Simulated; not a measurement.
Method: DFT PBE, scalar-relativistic, plane waves, PAW. Settings: cutoff 420 eV, Γ-centred meshes spaced at most about 0.3 Å⁻¹, and about 0.25 Å⁻¹ or finer for metals (2π included), Gaussian smearing. No spin polarisation.

Each guess is relaxed in cell and atoms at zero pressure, on a coarse mesh first where it starts far from rest and then on a converged one. The steps can't lower the symmetry of the start, but it can rise. Energies are static (0 K, no zero-point motion).

Two unrelaxed guesses for ZrF:

Guess 1.

Space group Fm-3m (No. 225). a = 4.658 Å, b = 4.658 Å, c = 4.658 Å, α = 90.00°, β = 90.00°, γ = 90.00°
```csv
atom,site,symmetry,x,y,z
Zr,4b,m-3m,0.5000,0.0000,0.0000
F,4a,m-3m,0.0000,0.0000,0.0000
```

Guess 2.

Space group Pm-3m (No. 221). a = 3.232 Å, b = 3.232 Å, c = 3.232 Å, α = 90.00°, β = 90.00°, γ = 90.00°
```
atom  site  symmetry       x       y       z
  Zr    1b      m-3m  0.5000  0.5000  0.5000
   F    1a      m-3m  0.0000  0.0000  0.0000
```

Question: Where do they end, and which end is lower?

Answer: Guess 1 ends lower, by 0.31 eV/atom. Guess 1: Fm-3m at 12.6 Å³/atom → Fm-3m (rock salt type) at 14.9 Å³/atom; Guess 2: Pm-3m at 16.9 Å³/atom → Pm-3m (caesium chloride type) at 15.2 Å³/atom. Counting F atoms around Zr (those within 1.25 times the shortest such distance or 1.15 times the sum of covalent radii), the end of guess 1 has Zr 6 and the end of guess 2 has Zr 8. End of guess 1. Conventional cell: a = 4.925 Å. Zr is surrounded by 6 F at 2.46 Å; around F lie 6 Zr at 2.46 Å. End of guess 2. Conventional cell: a = 3.124 Å. Zr has 8 F at 2.71 Å and 6 Zr at 3.12 Å; around F lie 8 Zr at 2.71 Å and 6 F at 3.12 Å.

Ends held by symmetry can be saddle points. Neither end is the lowest form computed: that has the litharge type, space group P4/nmm (No. 129) and lies 0.87 eV/atom below the better end. In Fm-3m, Pm-3m an odd number of electrons in the primitive cell allows no gap without spin; a larger cell or a magnetic state could open one. A magnetic state wasn't ruled out in cells without spin, among them Fm-3m, Pm-3m. Some candidate types were left out of the draw beforehand, so a known form may be missing.
